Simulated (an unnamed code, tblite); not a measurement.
## A script for Ga2SbP (GFN2-xTB)

These are simulated results from tblite 0.8.0, not measurements. The cell was built from a prototype and was relaxed with r2SCAN in plane waves (unnamed code). It may be hypothetical. All runs are without spin polarisation.

It is trigonal, P3m1 (No. 156); a = 4.086 Å, c = 6.757 Å in the conventional setting, 24.42 Å³ an atom. P is surrounded by 4 Ga at 2.37–2.46 Å; Sb is surrounded by 4 Ga at 2.57–2.65 Å; Ga is surrounded by 1 P at 2.37 Å and 3 Sb at 2.57 Å; Ga is surrounded by 3 P at 2.46 Å and 1 Sb at 2.65 Å.

tblite solves periodic systems at the zone centre alone, so the script builds a cluster of 3×3×2 conventional cells (72 atoms), which folds in a coarse mesh of k points.

run.py reads:

```python
import json
from ase import Atoms
from ase.build import make_supercell
from ase.units import Bohr, GPa, Hartree
from tblite.interface import Calculator

atoms = Atoms(['P', 'Sb', 'Ga', 'Ga'],
              cell=[[4.085519, 0.0, 0.0], [-2.04276, 3.538163, -0.0], [0.0, -0.0, 6.757335]],
              scaled_positions=[[0.666667, 0.333333, -0.000775], [0.333333, 0.666667, 0.49738], [0.666667, 0.333333, 0.648804], [0.333333, 0.666667, 0.104591]],
              pbc=True)
cluster = make_supercell(atoms, [[3, 0, 0], [0, 3, 0], [0, 0, 2]])
calc = Calculator('GFN2-xTB', cluster.numbers, cluster.positions / Bohr, lattice=cluster.cell[:] / Bohr, periodic=cluster.pbc)
calc.set('temperature', 0.02 / Hartree)
calc.set('max-iter', 150)
res = calc.singlepoint()
levels = res.get('orbital-energies') * Hartree
nv = round(res.get('orbital-occupations').sum() / 2)
cells = len(cluster) // len(atoms)
out = {'energy_per_cell': res.get('energy') * Hartree / cells, 'homo': levels[nv - 1], 'lumo': levels[nv],
       'stress': (-res.get('virial') * Hartree / cluster.get_volume() / GPa).tolist(), 'charges': res.get('charges')[:len(atoms)].tolist(), 'electrons': 2 * nv / cells}
json.dump(out, open('results.json', 'w'))
for key, value in out.items():
    print(key, value)
```

Command: `python run.py`.

Output:

```
------------------------------------------------------------
  cycle        total energy    energy error   density error
------------------------------------------------------------
      1     -125.4528052479  -1.2595776E+02   2.8204312E-01
      2     -116.3624943378   9.0903109E+00   6.3995457E-01
      3     -129.0444063717  -1.2681912E+01   2.5232516E-01
      4     -129.0880442602  -4.3637888E-02   2.4003023E-01
      5     -128.0857368126   1.0023074E+00   2.9663852E-01
      6     -129.3545038379  -1.2687670E+00   2.0773825E-01
      7     -129.4696303621  -1.1512652E-01   1.9102280E-01
      8     -129.4467606027   2.2869759E-02   1.8490718E-01
      9     -129.7090005798  -2.6223998E-01   1.2096609E-01
     10     -129.9085035111  -1.9950293E-01   7.3318664E-02
     11     -129.9169255775  -8.4220664E-03   7.1029991E-02
     12     -129.9180347791  -1.1092017E-03   6.7095202E-02
     13     -129.9404714039  -2.2436625E-02   4.1152094E-02
     14     -129.9395406127   9.3079121E-04   3.5286692E-02
     15     -129.9391493758   3.9123691E-04   3.4014314E-02
     16     -129.9348148291   4.3345467E-03   3.0498557E-02
     17     -129.9348055710   9.2580696E-06   2.3016650E-02
     18     -129.9420211438  -7.2155728E-03   1.4434252E-02
     19     -129.9422254256  -2.0428180E-04   1.4424406E-02
     20     -129.9420998208   1.2560486E-04   1.4419605E-02
     21     -129.9416556140   4.4420676E-04   1.4369017E-02
     22     -129.9418447129  -1.8909886E-04   1.3869084E-02
     23     -129.9424163895  -5.7167658E-04   1.3005658E-02
     24     -129.9431036694  -6.8727994E-04   1.1961403E-02
     25     -129.9430669017   3.6767714E-05   1.2001905E-02
     26     -129.9437083499  -6.4144826E-04   1.0798808E-02
     27     -129.9451625535  -1.4542036E-03   7.8962492E-03
     28     -129.9452100901  -4.7536589E-05   7.6916308E-03
     29     -129.9459670326  -7.5694243E-04   5.3170307E-03
     30     -129.9463394008  -3.7236819E-04   3.9427390E-03
     31     -129.9463483572  -8.9564728E-06   3.9008763E-03
     32     -129.9464088970  -6.0539802E-05   3.4830800E-03
     33     -129.9464223702  -1.3473180E-05   3.2974059E-03
     34     -129.9464443970  -2.2026756E-05   3.1357430E-03
     35     -129.9464732019  -2.8804932E-05   1.9096510E-03
     36     -129.9465160747  -4.2872845E-05   1.5920799E-03
     37     -129.9465439678  -2.7893030E-05   1.4895110E-03
     38     -129.9465358926   8.0751925E-06   1.3979502E-03
     39     -129.9465788005  -4.2907894E-05   1.1150531E-03
     40     -129.9465782013   5.9916064E-07   1.1314396E-03
     41     -129.9465798798  -1.6785214E-06   1.1905000E-03
     42     -129.9465878725  -7.9926673E-06   9.9329556E-04
     43     -129.9465952850  -7.4124753E-06   2.6962632E-04
     44     -129.9465951228   1.6216489E-07   2.7541918E-04
     45     -129.9465963091  -1.1862657E-06   1.5026238E-04
     46     -129.9465962729   3.6198969E-08   1.4865093E-04
     47     -129.9465963130  -4.0125343E-08   1.3322796E-04
     48     -129.9465964826  -1.6963679E-07   9.5873074E-05
     49     -129.9465964824   2.3408120E-10   9.5338502E-05
     50     -129.9465964956  -1.3210553E-08   7.7118651E-05
     51     -129.9465964782   1.7372003E-08   7.2183445E-05
     52     -129.9465965362  -5.7940241E-08   6.6521461E-05
     53     -129.9465965280   8.1692519E-09   6.7240253E-05
     54     -129.9465965417  -1.3722087E-08   6.1290051E-05
     55     -129.9465965475  -5.7799241E-09   5.9722364E-05
     56     -129.9465965485  -1.0043379E-09   5.9420316E-05
     57     -129.9465965519  -3.3256526E-09   5.9659675E-05
     58     -129.9465965599  -8.0947586E-09   4.7592347E-05
     59     -129.9465965643  -4.3837645E-09   3.8180874E-05
     60     -129.9465965637   5.9537797E-10   3.9170264E-05
     61     -129.9465965610   2.7792453E-09   3.7263893E-05
     62     -129.9465965697  -8.7555065E-09   2.9026490E-05
     63     -129.9465965676   2.1094877E-09   3.2061015E-05
     64     -129.9465965669   7.2887474E-10   3.2142067E-05
     65     -129.9465965662   6.2877348E-10   3.2185487E-05
     66     -129.9465965686  -2.3393341E-09   2.9244814E-05
     67     -129.9465965693  -7.1960926E-10   2.8857996E-05
     68     -129.9465965691   2.2447466E-10   2.8799201E-05
     69     -129.9465965710  -1.9288109E-09   2.4928819E-05
     70     -129.9465965700   1.0315091E-09   2.6948834E-05
     71     -129.9465965699   1.0456347E-10   2.7471877E-05
     72     -129.9465965702  -2.8791192E-10   2.6690418E-05
     73     -129.9465965691   1.0389840E-09   2.7698106E-05
     74     -129.9465965692  -8.9414698E-11   2.8294381E-05
     75     -129.9465965692  -2.8308023E-11   2.8230278E-05
     76     -129.9465965693  -3.3054448E-11   2.8137526E-05
     77     -129.9465965692   5.8037131E-11   2.7981699E-05
     78     -129.9465965698  -5.6633098E-10   2.6794744E-05
     79     -129.9465965716  -1.8535218E-09   2.5053928E-05
     80     -129.9465965714   1.9161916E-10   2.5368452E-05
     81     -129.9465965716  -1.8826540E-10   2.4656029E-05
     82     -129.9465965715   1.2641976E-10   2.5056264E-05
     83     -129.9465965713   1.7496404E-10   2.5538406E-05
     84     -129.9465965713   2.5181635E-11   2.5364739E-05
     85     -129.9465965718  -4.7833737E-10   2.4158671E-05
     86     -129.9465965731  -1.2996395E-09   2.1652985E-05
     87     -129.9465965732  -7.8756557E-11   2.1138581E-05
     88     -129.9465965759  -2.6960549E-09   1.4912237E-05
------------------------------------------------------------

energy_per_cell -196.44594455435004
homo -7.998405495740504
lumo -7.160961343924808
stress [[8.555512550537635, 3.7382414787814544e-05, 1.1571587133573498e-05], [3.7382414787885166e-05, 8.555554362362129, -7.2522999933500485e-06], [1.1571587133567549e-05, -7.252299993315763e-06, 6.751292796878996]]
charges [-0.1255566012250858, 0.04169441852920519, -0.06272582723321762, 0.14658904488920754]
electrons 16.0
```

The cycle table is in hartree for the whole cluster, and the lines after it are in eV (the energy for one cell). The printed stress is in GPa and positive in compression, and the pressure is its mean diagonal.

GFN2-xTB gives a gap of 0.84 eV. On the same cell, plane-wave PBE (unnamed code, 12×12×4 k points and the special points) gives no gap (an overlap of 0.15 eV at the points read) and r2SCAN no gap at the points read; on shared hosts these took about 23 and 58 core-seconds on the 4-atom cell. Spin-orbit coupling, left out in all these runs, can cut or reorder the gap by tenths of an eV, up to about 1 eV with Pb or Bi. It shows a gap where PBE has none, though the cluster may miss the k points where PBE's bands overlap. xTB was fitted to molecules, so gaps, charges and pressures of solids can be far off, and the gap also depends on the size of the cluster.

The same script was run on cells scaled at fixed shape and fractional coordinates:

| volume (Å³/atom) | energy (meV/atom) | pressure (GPa, positive in compression) | gap (eV) |
| --- | --- | --- | --- |
| 21.49 | 244.5 | 20.23 | 2.09 |
| 22.95 | 94.2 | 12.96 | 1.42 |
| 24.42 | 0.0 | 7.95 | 0.84 |
| 25.88 | -53.7 | 4.19 | 0.31 |
| 27.35 | -81.9 | 2.43 | 0.00 |

The minimum lies beyond the largest of these volumes.

xTB was fitted mostly to molecules, and a small cluster samples few k points, so gaps, pressures and kinks along a curve can be far from a solid's.

Spin-orbit coupling is left out, which matters wherever the heavy atoms make up the band edges.
